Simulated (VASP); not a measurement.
# LaAs in VASP: relaxing the cell with several functionals

Aim: the equilibrium cell of LaAs in the zincblende structure with PBEsol and LDA. This is a trial cell built on a prototype, not taken from a measured structure, and it needn't be the compound's ground state.

Program: VASP 6.6.1. PAW datasets, plane waves, zero pressure. No spin polarisation and no zero-point or thermal motion; the cell was built from a prototype and may be hypothetical.

### Step 1. The cell

The cell comes from an earlier relaxation with PBE in another program.

It is cubic, F-43m (No. 216); conventional cell a = 6.808 Å, 39.45 Å³ an atom. La has 4 As at 2.95 Å; As has 4 La at 2.95 Å.

Coordinates:

```xyz
2
Lattice="0.0000 3.4042 3.4042 3.4042 0.0000 3.4042 3.4042 3.4042 0.0000" Properties=species:S:1:pos:R:3 pbc="T T T"
La    0.0000    0.0000    0.0000
As    1.7021    1.7021    1.7021
```

### Step 2. Relaxing with PBEsol

Input file INCAR:

```
ENCUT = 600.000000
SIGMA = 0.020000
EDIFF = 1.00e-07
EDIFFG = -5.00e-03
GGA = PS
PREC = Accurate
IBRION = 2
ISIF = 3
ISMEAR = -1
NBANDS = 15
NELM = 120
NSW = 40
LASPH = .TRUE.
LCHARG = .FALSE.
LWAVE = .FALSE.
LREAL = .FALSE.
```

Input file KPOINTS:

```
KPOINTS created by Atomic Simulation Environment
0
Gamma
6 6 6
0 0 0
```

Input file POSCAR:

```
La As
 1.0000000000000000
     0.0000000000000000    3.4041788220137272    3.4041788220137272
     3.4041788220137272    0.0000000000000000    3.4041788220137272
     3.4041788220137272    3.4041788220137272   -0.0000000000000000
 La  As
   1   1
Cartesian
 -0.0000000000000000 -0.0000000000000000 -0.0000000000000000
  1.7020894110068634  1.7020894110068634  1.7020894110068634
```

The run uses the recommended PBE PAW datasets (16 valence electrons a neutral cell).

On the command line:

```console
$ mpirun -np 1 vasp_std
```

The first run moved the cell so far that it was started again from its end, on a fresh basis. The second run's POSCAR:

```
La As
 1.0000000000000000
     0.0000000000000000    3.3606120010869898    3.3606120010869898
     3.3606120010869898    0.0000000000000000    3.3606120010869898
     3.3606120010869898    3.3606120010869898   -0.0000000000000000
 La  As
   1   1
Cartesian
  0.0000000000000000  0.0000000000000000  0.0000000000000000
  1.6803060005434949  1.6803060005434949  1.6803060005434949
```

The files below are the second run's.

Standard output, without the iteration lines:

```text
POSCAR found type information on POSCAR LaAs
 POSCAR found :  2 types and       2 ions
 -----------------------------------------------------------------------------
|                                                                             |
|                                                                             |
|     You enforced a specific xc type in the INCAR file but a different       |
|     I HOPE YOU KNOW WHAT YOU ARE DOING!                                     |
|                                                                             |
 -----------------------------------------------------------------------------

 LDA part: xc-table for (Slater+PW92), standard interpolation
 POSCAR, INCAR and KPOINTS ok, starting setup
 FFT: planning ... GRIDC
 FFT: planning ... GRID_SOFT
 FFT: planning ... GRID
 WAVECAR not read
 WARNING: random wavefunctions but no delay for mixing, default for NELMDL
 entering main loop
 curvature:   0.00 expect dE= 0.000E+00 dE for cont linesearch  0.000E+00
 search vector abs. value=  0.127E-08
 reached required accuracy - stopping structural energy minimisation
```

OSZICAR:

```text
N       E                     dE             d eps       ncg     rms          rms(c)
DAV:   1     0.146287067386E+03    0.14629E+03   -0.60197E+03   480   0.134E+03
DAV:   2     0.536947062945E+01   -0.14092E+03   -0.12833E+03   630   0.189E+02
DAV:   3    -0.122939265142E+02   -0.17663E+02   -0.17308E+02   669   0.113E+02
DAV:   4    -0.130944598657E+02   -0.80053E+00   -0.79734E+00   892   0.189E+01
DAV:   5    -0.131201506203E+02   -0.25691E-01   -0.25685E-01   704   0.321E+00    0.386E+00
DAV:   6    -0.124745313505E+02    0.64562E+00   -0.16966E+00   711   0.507E+00    0.215E+00
DAV:   7    -0.123921639699E+02    0.82367E-01   -0.30248E-01   817   0.251E+00    0.965E-01
DAV:   8    -0.123921667252E+02   -0.27553E-05   -0.48815E-02   920   0.201E+00    0.235E-01
DAV:   9    -0.123931106167E+02   -0.94389E-03   -0.12263E-02   953   0.950E-01    0.119E-01
DAV:  10    -0.123930732244E+02    0.37392E-04   -0.19174E-03   685   0.240E-01    0.638E-02
DAV:  11    -0.123932429699E+02   -0.16975E-03   -0.62834E-04   762   0.172E-01    0.173E-02
DAV:  12    -0.123932655014E+02   -0.22532E-04   -0.14849E-04   814   0.582E-02    0.209E-02
DAV:  13    -0.123932606115E+02    0.48899E-05   -0.98702E-06   825   0.270E-02    0.271E-02
DAV:  14    -0.123932922550E+02   -0.31644E-04   -0.40249E-04   662   0.161E-01    0.120E-02
DAV:  15    -0.123932948614E+02   -0.26064E-05   -0.48402E-05   899   0.571E-02    0.295E-03
DAV:  16    -0.123932953375E+02   -0.47604E-06   -0.60661E-06   829   0.172E-02    0.533E-03
DAV:  17    -0.123932958647E+02   -0.52723E-06   -0.47568E-06   634   0.167E-02    0.237E-03
DAV:  18    -0.123932959339E+02   -0.69187E-07   -0.11780E-06   918   0.660E-03    0.230E-03
DAV:  19    -0.123932959040E+02    0.29935E-07   -0.73502E-07   648   0.696E-03
   1 F= -.12393296E+02 E0= -.12393296E+02  d E =-.123933E+02
```

OUTCAR, selected sections:

```text
k-points           NKPTS =     16   k-points in BZ     NKDIM =     16   number of bands    NBANDS=     15

   NELECT =      16.0000    total number of electrons

   dimension x,y,z NGX =    40 NGY =   40 NGZ =   40
   dimension x,y,z NGXF=    80 NGYF=   80 NGZF=   80

  energy-cutoff  :      600.00
  volume of cell :       75.91
      direct lattice vectors                 reciprocal lattice vectors
     0.000000000  3.360612001  3.360612001    -0.148782424  0.148782424  0.148782424
     3.360612001  0.000000000  3.360612001     0.148782424 -0.148782424  0.148782424
     3.360612001  3.360612001  0.000000000     0.148782424  0.148782424 -0.148782424

 k-points in reciprocal lattice and weights: KPOINTS created by Atomic Simulation Env
   0.00000000  0.00000000  0.00000000       0.005
   0.16666667  0.00000000  0.00000000       0.037
   0.33333333  0.00000000  0.00000000       0.037
   0.50000000  0.00000000  0.00000000       0.019
   0.16666667  0.16666667  0.00000000       0.028
   0.33333333  0.16666667  0.00000000       0.111
   0.50000000  0.16666667  0.00000000       0.111
  -0.33333333  0.16666667  0.00000000       0.111
[... 8 more k-points ...]

 E-fermi :   3.8867

 k-point     1 :       0.0000    0.0000    0.0000
  band No.  band energies     occupation
      1     -28.6364      2.00000
      2     -12.3019      2.00000
      3     -12.3019      2.00000
      4     -12.3019      2.00000
      5      -5.7345      2.00000
      6       2.1199      2.00000
      7       2.1199      2.00000
      8       2.1199      2.00000
      9       4.8603      0.00000
     10       6.1085      0.00000
     11       6.1085      0.00000
     12       6.1085      0.00000
     13       6.2832      0.00000
     14       6.2850      0.00000
     15       6.2851      0.00000

 k-point     2 :       0.1667    0.0000    0.0000
  band No.  band energies     occupation
      1     -28.6329      2.00000
      2     -12.3823      2.00000
      3     -12.3107      2.00000
      4     -12.3107      2.00000
      5      -5.5877      2.00000
      6       1.9268      2.00000
      7       2.2324      2.00000
      8       2.2324      2.00000
      9       5.3550      0.00000
     10       5.9383      0.00000
     11       5.9383      0.00000
     12       6.0869      0.00000
     13       6.2236      0.00000
     14       6.2236      0.00000
     15       6.2867      0.00000

 k-point     3 :       0.3333    0.0000    0.0000
  band No.  band energies     occupation
      1     -28.6261      2.00000
      2     -12.5346      2.00000
      3     -12.3283      2.00000
      4     -12.3283      2.00000
      5      -5.3181      2.00000
      6       1.9318      2.00000
      7       2.4306      2.00000
      8       2.4306      2.00000
      9       5.7124      0.00000
     10       5.8883      0.00000
     11       5.8883      0.00000
     12       6.0554      0.00000
     13       6.2294      0.00000
     14       6.2294      0.00000
     15       6.2901      0.00000

 k-point     4 :       0.5000    0.0000    0.0000
  band No.  band energies     occupation
      1     -28.6226      2.00000
      2     -12.6068      2.00000
      3     -12.3370      2.00000
      4     -12.3370      2.00000
      5      -5.1965      2.00000
      6       2.1245      2.00000
      7       2.5097      2.00000
      8       2.5097      2.00000
      9       5.7250      0.00000
     10       5.9468      0.00000
     11       5.9640      0.00000
     12       5.9640      0.00000
     13       6.2365      0.00000
     14       6.2365      0.00000
     15       6.2917      0.00000

[... the tables of k-points 5 to 16 left out ...]

  Total       -0.0001273     -0.0001273     -0.0001273      0.0000000      0.0000000     -0.0000000
  in kB       -0.0026878     -0.0026878     -0.0026878      0.0000000      0.0000000     -0.0000000
  external PRESSURE =      -0.0026878 kB  Pullay stress =       0.0000000 kB

 POSITION                                       TOTAL-FORCE (eV/Angst)
 -----------------------------------------------------------------------------------
      0.00000      0.00000      0.00000         0.000000      0.000000      0.000000
      1.68031      1.68031      1.68031        -0.000000     -0.000000      0.000000
 -----------------------------------------------------------------------------------
    total drift:                               -0.000000     -0.000000     -0.000000

  FREE ENERGIE OF THE ION-ELECTRON SYSTEM (eV)
  ---------------------------------------------------
  free  energy   TOTEN  =       -12.3932959040 eV

  energy  without entropy=      -12.3932959040  energy(sigma->0) =      -12.39329590
```

CONTCAR

```
La As
   1.00000000000000
     0.0000000000000000    3.3606120010869898    3.3606120010869898
     3.3606120010869898    0.0000000000000000    3.3606120010869898
     3.3606120010869898    3.3606120010869898    0.0000000000000000
  La              As
     1     1
Direct
     0.0000000000000000    0.0000000000000000    0.0000000000000000
     0.2500000000000000    0.2500000000000000    0.2500000000000000

  0.00000000E+00  0.00000000E+00  0.00000000E+00
  0.00000000E+00  0.00000000E+00  0.00000000E+00
```

Run time: 58 s. Hardware: 1 MPI rank of Intel Xeon Platinum 8488C, shared host; peak memory 0.24 GiB.

|  | before | after | change |
| --- | --- | --- | --- |
| a (Å) | 6.808 | 6.721 | -1.28 % |
| volume (Å³/atom) | 39.449 | 37.954 | -3.79 % |
| shortest distance (Å) | 2.948 | 2.910 | -1.28 % |
| space group | F-43m | F-43m | same |

### Step 3. LDA: cell and atoms

Changes to INCAR since step 2:

```diff
@@ -4,3 +4,3 @@
 EDIFFG = -5.00e-03
-GGA = PS
+GGA = CA
 PREC = Accurate
```

KPOINTS is that of step 2.

POSCAR is that of step 2.

Potentials: the recommended LDA PAW datasets, 16 valence electrons in the neutral cell.

On the command line:

```console
$ mpirun -np 1 vasp_std
```

The first run moved the cell so far that it was started again from its end, on a fresh basis. The second run's POSCAR:

```
La As
 1.0000000000000000
    -0.0000000000000000    3.3325748144111289    3.3325748144111289
     3.3325748144111289    0.0000000000000000    3.3325748144111289
     3.3325748144111289    3.3325748144111289   -0.0000000000000000
 La  As
   1   1
Cartesian
  0.0000000000000000  0.0000000000000000  0.0000000000000000
  1.6662874072055645  1.6662874072055645  1.6662874072055645
```

The files below are the second run's.

Printed to the terminal (iteration lines stand in OSZICAR):

```text
POSCAR found type information on POSCAR LaAs
 POSCAR found :  2 types and       2 ions
 LDA part: xc-table for (Slater(with rela. corr.)+CA(PZ))
 , standard interpolation
 POSCAR, INCAR and KPOINTS ok, starting setup
 FFT: planning ... GRIDC
 FFT: planning ... GRID_SOFT
 FFT: planning ... GRID
 WAVECAR not read
 WARNING: random wavefunctions but no delay for mixing, default for NELMDL
 entering main loop
 curvature:   0.00 expect dE= 0.000E+00 dE for cont linesearch  0.000E+00
 search vector abs. value=  0.101E-07
 reached required accuracy - stopping structural energy minimisation
```

OSZICAR:

```text
N       E                     dE             d eps       ncg     rms          rms(c)
DAV:   1     0.136919909263E+03    0.13692E+03   -0.61649E+03   488   0.138E+03
DAV:   2     0.504354122922E+01   -0.13188E+03   -0.11996E+03   624   0.187E+02
DAV:   3    -0.129379345325E+02   -0.17981E+02   -0.17514E+02   664   0.110E+02
DAV:   4    -0.136455191904E+02   -0.70758E+00   -0.70446E+00   892   0.176E+01
DAV:   5    -0.136741030801E+02   -0.28584E-01   -0.28575E-01   683   0.300E+00    0.404E+00
DAV:   6    -0.129699451844E+02    0.70416E+00   -0.18291E+00   711   0.510E+00    0.223E+00
DAV:   7    -0.128693390274E+02    0.10061E+00   -0.31176E-01   848   0.257E+00    0.101E+00
DAV:   8    -0.128621865867E+02    0.71524E-02   -0.37539E-02   904   0.158E+00    0.222E-01
DAV:   9    -0.128618591911E+02    0.32740E-03   -0.94937E-03   914   0.826E-01    0.100E-01
DAV:  10    -0.128617274575E+02    0.13173E-03   -0.21049E-03   664   0.213E-01    0.522E-02
DAV:  11    -0.128617617232E+02   -0.34266E-04   -0.11841E-04   694   0.617E-02    0.932E-03
DAV:  12    -0.128617601025E+02    0.16207E-05   -0.29637E-05   880   0.455E-02    0.547E-03
DAV:  13    -0.128617604773E+02   -0.37480E-06   -0.14581E-06   684   0.103E-02    0.147E-03
DAV:  14    -0.128617604433E+02    0.34025E-07   -0.85772E-08   546   0.290E-03
   1 F= -.12861760E+02 E0= -.12861760E+02  d E =-.128618E+02
```

OUTCAR, selected sections:

```text
k-points           NKPTS =     16   k-points in BZ     NKDIM =     16   number of bands    NBANDS=     15

   NELECT =      16.0000    total number of electrons

   dimension x,y,z NGX =    40 NGY =   40 NGZ =   40
   dimension x,y,z NGXF=    80 NGYF=   80 NGZF=   80

  energy-cutoff  :      600.00
  volume of cell :       74.02
      direct lattice vectors                 reciprocal lattice vectors
     0.000000000  3.332574814  3.332574814    -0.150034141  0.150034141  0.150034141
     3.332574814  0.000000000  3.332574814     0.150034141 -0.150034141  0.150034141
     3.332574814  3.332574814  0.000000000     0.150034141  0.150034141 -0.150034141

 k-points in reciprocal lattice and weights: KPOINTS created by Atomic Simulation Env
   0.00000000  0.00000000  0.00000000       0.005
   0.16666667  0.00000000  0.00000000       0.037
   0.33333333  0.00000000  0.00000000       0.037
   0.50000000  0.00000000  0.00000000       0.019
   0.16666667  0.16666667  0.00000000       0.028
   0.33333333  0.16666667  0.00000000       0.111
   0.50000000  0.16666667  0.00000000       0.111
  -0.33333333  0.16666667  0.00000000       0.111
[... 8 more k-points ...]

 E-fermi :   4.0269

 k-point     1 :       0.0000    0.0000    0.0000
  band No.  band energies     occupation
      1     -28.3315      2.00000
      2     -12.0442      2.00000
      3     -12.0442      2.00000
      4     -12.0442      2.00000
      5      -5.6721      2.00000
      6       2.2135      2.00000
      7       2.2135      2.00000
      8       2.2135      2.00000
      9       4.9136      0.00000
     10       6.0868      0.00000
     11       6.0868      0.00000
     12       6.0868      0.00000
     13       6.2567      0.00000
     14       6.2567      0.00000
     15       6.2567      0.00000

 k-point     2 :       0.1667    0.0000    0.0000
  band No.  band energies     occupation
      1     -28.3275      2.00000
      2     -12.1359      2.00000
      3     -12.0542      2.00000
      4     -12.0542      2.00000
      5      -5.5134      2.00000
      6       2.0188      2.00000
      7       2.3305      2.00000
      8       2.3305      2.00000
      9       5.3848      0.00000
     10       5.9845      0.00000
     11       5.9845      0.00000
     12       6.0659      0.00000
     13       6.2064      0.00000
     14       6.2064      0.00000
     15       6.2584      0.00000

 k-point     3 :       0.3333    0.0000    0.0000
  band No.  band energies     occupation
      1     -28.3194      2.00000
      2     -12.3081      2.00000
      3     -12.0738      2.00000
      4     -12.0738      2.00000
      5      -5.2250      2.00000
      6       2.0419      2.00000
      7       2.5354      2.00000
      8       2.5354      2.00000
      9       5.7146      0.00000
     10       5.9205      0.00000
     11       5.9205      0.00000
     12       6.0349      0.00000
     13       6.2049      0.00000
     14       6.2049      0.00000
     15       6.2618      0.00000

 k-point     4 :       0.5000    0.0000    0.0000
  band No.  band energies     occupation
      1     -28.3154      2.00000
      2     -12.3893      2.00000
      3     -12.0836      2.00000
      4     -12.0836      2.00000
      5      -5.0966      2.00000
      6       2.2576      2.00000
      7       2.6164      2.00000
      8       2.6164      2.00000
      9       5.7344      0.00000
     10       5.9412      0.00000
     11       5.9598      0.00000
     12       5.9598      0.00000
     13       6.2123      0.00000
     14       6.2123      0.00000
     15       6.2635      0.00000

[... the tables of k-points 5 to 16 left out ...]

  Total       -0.0003715     -0.0003715     -0.0003715      0.0000000      0.0000000     -0.0000000
  in kB       -0.0080411     -0.0080411     -0.0080411      0.0000000      0.0000000     -0.0000000
  external PRESSURE =      -0.0080411 kB  Pullay stress =       0.0000000 kB

 POSITION                                       TOTAL-FORCE (eV/Angst)
 -----------------------------------------------------------------------------------
      0.00000      0.00000      0.00000         0.000000     -0.000000      0.000000
      1.66629      1.66629      1.66629        -0.000000      0.000000     -0.000000
 -----------------------------------------------------------------------------------
    total drift:                               -0.000000     -0.000000     -0.000000

  FREE ENERGIE OF THE ION-ELECTRON SYSTEM (eV)
  ---------------------------------------------------
  free  energy   TOTEN  =       -12.8617604433 eV

  energy  without entropy=      -12.8617604433  energy(sigma->0) =      -12.86176044
```

CONTCAR

```
La As
   1.00000000000000
     0.0000000000000000    3.3325748144111289    3.3325748144111289
     3.3325748144111289    0.0000000000000000    3.3325748144111289
     3.3325748144111289    3.3325748144111289    0.0000000000000000
  La              As
     1     1
Direct
     0.0000000000000000    0.0000000000000000    0.0000000000000000
     0.2500000000000000    0.2500000000000000    0.2500000000000000

  0.00000000E+00  0.00000000E+00  0.00000000E+00
  0.00000000E+00  0.00000000E+00  0.00000000E+00
```

It took 30 s on 1 MPI rank of Intel Xeon Platinum 8488C, shared host; peak memory 0.21 GiB.

```
                       before   after   change
                a (Å)   6.808   6.665  -2.10 %
     volume (Å³/atom)  39.449  37.012  -6.18 %
shortest distance (Å)   2.948   2.886  -2.10 %
          space group   F-43m   F-43m     same
```

### Step 4. Results

```
 level  a (Å)  volume (Å³/atom)  space group
PBEsol  6.721            37.954        F-43m
   LDA  6.665            37.012        F-43m
```

**Reading.** The PBEsol run changed the volume by -3.8 % from its own start of 39.45 Å³/atom. The volume spreads over 2.5 %, from LDA to PBEsol.
